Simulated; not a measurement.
Level of theory: DFT PBE, scalar-relativistic, plane waves, PAW. Settings: cutoff 420 eV, Γ-centred meshes spaced at most about 0.3 Å⁻¹, and about 0.25 Å⁻¹ or finer for metals (2π included), Gaussian smearing. No spin polarisation in the final relaxations.

Temperature and zero-point effects are left out.

Compare these two cells of SrInH3, each relaxed at this level.

1.

```xyz
5
Lattice="4.2910 0.0000 0.0000 0.0000 4.2910 0.0000 0.0000 0.0000 4.2326" Properties=species:S:1:pos:R:3 pbc="T T T"
Sr    2.1455    2.1455    0.0000
In    0.0000    0.0000    2.1163
H     0.0000    0.0000    0.0000
H     0.0000    2.1455    2.1163
H     2.1455    0.0000    2.1163
```

2.

```xyz
5
Lattice="4.2724 0.0000 0.0000 0.0000 4.2724 0.0000 0.0000 0.0000 4.2724" Properties=species:S:1:pos:R:3 pbc="T T T"
Sr    0.0000    0.0000    0.0000
In    2.1362    2.1362    2.1362
H     2.1362    2.1362    0.0000
H     0.0000    2.1362    2.1362
H     2.1362    0.0000    2.1362
```

Task: Which is lower in energy, and by how much?

Result: They are level within the accuracy (under 1 meV/atom apart). Cell 1 has space group P4/mmm (No. 123), 15.6 Å³/atom and no gap on its mesh; cell 2 has the cubic perovskite type, space group Pm-3m (No. 221), 15.6 Å³/atom and no gap. Counting H atoms around In and Sr (those within 1.25 times the shortest such distance or 1.15 times the sum of covalent radii), cell 1 and cell 2 both have Sr 12, In 6. Even the lower one lies +0.08 eV/atom against the reference forms of the elements (uncorrected), a margin that errors in the energy of the gaseous reference can exceed. Both come from invented guesses. A third cell relaxed alike, in P4mm, lies 64 meV/atom below the lower of the two.

The k mesh leaves some 4 meV/atom of noise in the energy of each metallic cell. With hydrogen, zero-point motion can shift such differences by 10 meV/atom or more. Cells relaxed within their symmetry can be saddle points.

Time and hardware: 3 of the runs behind this (PBE cell relaxation; inputs of 5 atoms) took 16 s to 2.5 min of wall time each, on one thread of Arm Neoverse V2. Launch command: `dft run input.yaml --threads 1 --pin off --max-ram 2560MiB --backend cpu --events-out ev --progress --plain --runs-dir out`. The hosts were shared, and the program was a development build.
